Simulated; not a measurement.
Relaxed sheet of W$_{2}$NCl$_{2}$ (a trial structure of the M2XT2 fcc type), cell area A = 7.399 Å²:

```
CELL_PARAMETERS angstrom
2.92301 0.00000 0.00000
-1.46151 2.53140 0.00000
0.00000 0.00000 35.85688
ATOMIC_POSITIONS crystal
W 0.33333 0.66667 0.51404
W 0.66667 0.33333 0.43417
N 0.00000 0.00000 0.47411
Cl 0.66667 0.33333 0.56608
Cl 0.33333 0.66667 0.38213
```

Level of theory: DFT PBE+D3(BJ), scalar-relativistic, plane waves, PAW. Settings: cutoff 420 eV, Γ-centred mesh 15×15×1 on the computed 5-atom cell, Gaussian smearing of 0.10 eV; no spin polarisation. No periodic images along c.

Under biaxial strain, atoms relaxed, stress positive in compression; ΔE is the free energy at this smearing, of which the stress is the derivative:

| strain (%) | σxx (N/m) | σyy (N/m) | ΔE (meV/cell) | thickness (Å) |
| --- | --- | --- | --- | --- |
| -2 | 9.797 | 9.797 | 85.38 | 6.672 |
| +2 | -7.271 | -7.271 | 72.10 | 6.509 |

(1) Which in-plane elastic constants follow from the stresses?

(2) Do the energies agree?

(3) The unstrained thickness between the outer atoms is 6.596 Å. How does it respond?

Spin polarisation was left out, and a magnetic state may lie lower.

Answers

(1) With εxx = εyy = ε the tension along x is (C11 + C12)ε. The central difference gives C11 + C12 = (9.797 − (-7.271))/0.04 = 426.7 N/m and C22 + C12 = 426.7 N/m. The layer modulus for a change of area, (C11 + C22 + 2C12)/4, is 213.4 N/m.

(2) The second difference [ΔE(−ε) + ΔE(+ε)]/(A·ε²) = (85.38 + 72.10) meV/(7.399 Å² × 0.0004) × 16.02 N/m per eV/Å² = 852.4 N/m should equal C11 + C22 + 2C12 = 853.4 N/m; they differ by 0.1 %, so the two routes agree. The stress in compression and in tension differ in size because of the third-order constants.

(3) d ln t/dε = (6.509 − 6.672)/(6.596 × 0.04) = -0.62: the sheet thins as it is stretched, as its bonds turn towards the plane.

Wall-clock times with 5 atoms in the input, where recorded: PBE+D3(BJ) relaxation (5 runs), 67 to 94 s each; PBE+D3(BJ) cell relaxation, 2.7 min. They ran on one thread (processor not recorded). The times give a sense of scale, and aren't a controlled comparison. The program was a development build.
